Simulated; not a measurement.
Molecular dynamics on a 2×2×2 supercell (16 atoms) of YAs (rocksalt), relaxed with r2SCAN. Forces come from PBEsol in a plane-wave code: a Nosé-Hoover thermostat at fixed volume, 100 K, steps of 1.5 fs. Classical nuclei, no spin polarisation; a few dozen steps show the first response, not equilibrium.

```yaml
crystal:
  lattice:
    - [0.0, 5.825600161, 5.825600161]
    - [5.825600161, 0.0, 5.825600161]
    - [5.825600161, 5.825600161, 0.0]
  atoms:
    - { symbol: "Y", position: [0.0, 0.0, 0.0] }
    - { symbol: As, position: [0.25, 0.25, 0.25] }
    - { symbol: "Y", position: [0.0, 0.0, 0.5] }
    - { symbol: As, position: [0.25, 0.25, 0.75] }
    - { symbol: "Y", position: [0.0, 0.5, 0.0] }
    - { symbol: As, position: [0.25, 0.75, 0.25] }
    - { symbol: "Y", position: [0.0, 0.5, 0.5] }
    - { symbol: As, position: [0.25, 0.75, 0.75] }
    - { symbol: "Y", position: [0.5, 0.0, 0.0] }
    - { symbol: As, position: [0.75, 0.25, 0.25] }
    - { symbol: "Y", position: [0.5, 0.0, 0.5] }
    - { symbol: As, position: [0.75, 0.25, 0.75] }
    - { symbol: "Y", position: [0.5, 0.5, 0.0] }
    - { symbol: As, position: [0.75, 0.75, 0.25] }
    - { symbol: "Y", position: [0.5, 0.5, 0.5] }
    - { symbol: As, position: [0.75, 0.75, 0.75] }
kpoints:
  mp_grid: { grid: [2, 2, 2] }
hamiltonian:
  xc: pbesol
scf:
  occupations: { method: fermi_dirac, width: 0.02 }
md:
  ensemble: nvt_nose_hoover
  temperature: 100
  timestep: 1.5
  n_steps: 20
  initial_velocities: maxwell_boltzmann
  seed: 9396
```

Command: `dft run input.yaml --threads 4 --pin off --max-ram 3686MiB --backend cpu --events-out ev --progress --plain --runs-dir out`. Wall time 2.2 min on 4 threads of Intel(R) Xeon(R) Processor @ 2.50GHz (Skylake/Cascade Lake), on a shared host; peak host memory 1.6 GiB.

| step | t (fs) | T (K) | free energy F from step 0 (meV/atom) | kinetic energy (meV/atom) | largest force (eV/Å) |
| --- | --- | --- | --- | --- | --- |
| 0 | 0 | 100 | 0.0 | 12.1 | 0.00 |
| 1 | 1.5 | 100 | 0.0 | 12.1 | 0.03 |
| 2 | 3 | 99 | 0.1 | 12.0 | 0.06 |
| 3 | 4.5 | 98 | 0.2 | 11.9 | 0.09 |
| 4 | 6 | 97 | 0.4 | 11.7 | 0.11 |
| 5 | 7.5 | 95 | 0.6 | 11.5 | 0.14 |
| 6 | 9 | 93 | 0.9 | 11.3 | 0.17 |
| 7 | 10.5 | 90 | 1.2 | 11.0 | 0.20 |
| 8 | 12 | 88 | 1.5 | 10.6 | 0.23 |
| 9 | 13.5 | 85 | 1.9 | 10.3 | 0.25 |
| 10 | 15 | 81 | 2.3 | 9.9 | 0.28 |
| 11 | 16.5 | 78 | 2.7 | 9.4 | 0.30 |
| 12 | 18 | 74 | 3.2 | 9.0 | 0.33 |
| 13 | 19.5 | 70 | 3.6 | 8.5 | 0.35 |
| 14 | 21 | 66 | 4.1 | 8.0 | 0.38 |
| 15 | 22.5 | 62 | 4.7 | 7.5 | 0.40 |
| 16 | 24 | 58 | 5.2 | 7.0 | 0.42 |
| 17 | 25.5 | 53 | 5.7 | 6.5 | 0.44 |
| 18 | 27 | 49 | 6.2 | 6.0 | 0.46 |
| 19 | 28.5 | 45 | 6.7 | 5.4 | 0.48 |
| 20 | 30 | 41 | 7.2 | 5.0 | 0.49 |

The temperature goes from 100 K to 41 K in 30 fs. The thermostat hasn't had time to restore it. The atoms start on their lattice sites with kinetic energy alone, so much of it first passes into potential energy. By the last step the atoms have moved 0.04 Å in the root mean square, the drift of the whole cell taken out, 0.07 Å at most.

Positions (Å) and forces (eV/Å) at step 20:
```
Y    0.017   0.031  -0.005    -0.059  -0.312  -0.018
As   2.861   2.953   2.927     0.262  -0.288  -0.084
Y    2.869   2.909  -0.023     0.324  -0.037   0.275
As   5.825   5.779   2.892     0.090   0.324   0.090
Y    2.937  -0.046   2.930    -0.107   0.478  -0.066
As   5.833   2.890   5.817    -0.093   0.125   0.065
Y    5.850   2.932   2.921    -0.282  -0.220  -0.101
As   8.710   5.837   5.870     0.249  -0.015  -0.367
Y   -0.036   2.904   2.903     0.300  -0.050   0.231
As   2.941   5.809   5.809    -0.146   0.165   0.106
Y    2.923   5.827   2.888    -0.053  -0.057   0.219
As   5.784   8.740   5.887     0.201  -0.012  -0.379
Y    2.944   2.931   5.818    -0.321  -0.102  -0.087
As   5.835   5.801   8.717    -0.046   0.142   0.138
Y    5.843   5.829   5.826    -0.135   0.124  -0.026
As   8.762   8.776   8.737    -0.182  -0.266   0.003
```
